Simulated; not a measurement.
# Gd2SeO2 (Ce2O2S type): equation of state and elastic constants

An exercise on one series of results from a longer session: the logs are not shown, and one member is left open.

Method: DFT PBE+U (U_eff = 6 eV on Gd 4f), scalar-relativistic, plane waves, PAW.

### The structure to begin with

Symmetry: P-3m1, No. 164, trigonal system. The conventional cell has a = 3.915 Å, b = 3.915 Å, c = 6.927 Å, α = 90.00°, β = 90.00°, γ = 120.00°. Around Gd (site symmetry 3m) lie 4 O at 2.33 to 2.34 Å and 3 Se at 3.02 Å. O (site symmetry 3m) is surrounded by 4 Gd at 2.33 to 2.34 Å. Around Se (site symmetry -3m) lie 6 Gd at 3.02 Å.

As a file:

```cif
data_structure
_symmetry_space_group_name_H-M 'P-3m1'
_symmetry_Int_Tables_number 164
_cell_length_a 3.9155
_cell_length_b 3.9155
_cell_length_c 6.9270
_cell_angle_alpha 90.000
_cell_angle_beta 90.000
_cell_angle_gamma 120.000
_cell_volume 91.97
loop_
_atom_site_label
_atom_site_type_symbol
_atom_site_symmetry_multiplicity
_atom_site_Wyckoff_symbol
_atom_site_fract_x
_atom_site_fract_y
_atom_site_fract_z
_atom_site_occupancy
Gd1 Gd 2 d 0.33333 0.66667 0.28964 1
O1 O 2 d 0.33333 0.66667 0.62570 1
Se1 Se 1 a 0.00000 0.00000 0.00000 1
```

This cell comes from an earlier session at PBE+U (U_eff = 6 eV on Gd 4f): 18.394 Å³/atom at 0.01 GPa, on a 6×6×4 mesh.

Volume factors to run: 0.980, 1.020, 0.960, 1.040, 1.070, 1.100, 0.945.

The first run:

File input.yaml:

```yaml
crystal:
  lattice:
    - [3.889188218, 0.0, 0.0]
    - [-1.944594109, 3.3681357968, 0.0]
    - [0.0, 0.0, 6.8805231588]
  atoms:
    - { symbol: Gd, position: [0.3333333333, 0.6666666667, 0.2896399659], spin: 7.56 }
    - { symbol: Gd, position: [0.6666666667, 0.3333333333, 0.7103600341], spin: 7.56 }
    - { symbol: O, position: [0.3333333333, 0.6666666667, 0.6257032843] }
    - { symbol: O, position: [0.6666666667, 0.3333333333, 0.3742967157] }
    - { symbol: Se, position: [0.0, 0.0, 0.0] }
basis:
  ecutwfc: 420
  ecutrho_ratio: 4
kpoints:
  mp_grid: { grid: [6, 6, 4] }
hamiltonian:
  xc: pbe
  hubbard:
    sites:
      - { species: Gd, l: f, u_eff: 6.0, starting_ns: start.occupation_matrices }
    ns_hold: { iters: 6 }
scf:
  occupations: { method: gaussian, width: 0.05 }
  lower_state_search: "off"
output:
  forces: true
  stress: true
  eigenvalues: true
  populations: true
magnetization:
  spin_polarized: true
relax:
  f_tol: 0.01
  max_steps: 40
  cell: { stress_tol: 0.1, fix: [volume] }
```

start.occupation_matrices holds the open shells' occupation matrices from the neighbouring geometry.

Run with:

```console
> dft run input.yaml --threads 4 --pin off --max-ram 8192MiB --backend cpu --events-out ev --progress --plain --runs-dir out
```

Among the steps run: Scaling the volume by 0.980; Scaling the volume by 1.020; At 0.960 of the relaxed volume; Volume × 1.040; Volume × 1.070; At 1.100 of the relaxed volume; At 0.945 of the relaxed volume.

One of the session's tables, all rows but one given; the rest of the session is left out.

It belongs to the step «The fit». 

```
volume (Å³/atom)  energy (meV/atom)  pressure (GPa)  gap (eV)  moment of atom 1 (μB)
          17.382              20.22            6.73      2.00                   6.85
          17.658              10.45            4.69      1.98                   6.86
          18.026                  ?               ?         ?                      ?
          18.394               0.00            0.01      1.93                   6.87
          18.762               2.27           -1.96      1.90                   6.87
          19.130               8.85           -3.73      1.87                   6.87
          19.681              25.80           -6.03      1.82                   6.88
          20.233              49.98           -7.96      1.77                   6.88
```

Q: Estimate the row for volume (Å³/atom) = 18.026 from the others.

Worked estimate for «energy (meV/atom)». A straight line through the neighbours (17.658, 10.45) and (18.394, 0.00) gives 10.45 + (0.00 − 10.45) × (18.026 − 17.658) / (18.394 − 17.658) = 5.22; a parabola fitted to 4 rows on both sides gives 2.61.

As computed: energy (meV/atom): 2.59; pressure (GPa): 2.23; gap (eV): 1.96; moment of atom 1 (μB): 6.86. In «energy (meV/atom)» the line misses by +2.63 and the parabola by +0.02.

To keep in mind: Warnings in the runs' records: stability check not made.

Timing: 9 of the runs behind this (inputs of 5 atoms) took 25 s to 2.7 min of wall time each (median 30 s), on 4 threads of Arm Neoverse V1. Of these: PBE+U fixed-volume relaxation (7 runs), 25 to 36 s each; PBE+U elastic-constant run, 2.7 min. Each time covers all that its run computed. The hosts were shared with other jobs. The program was a development build.
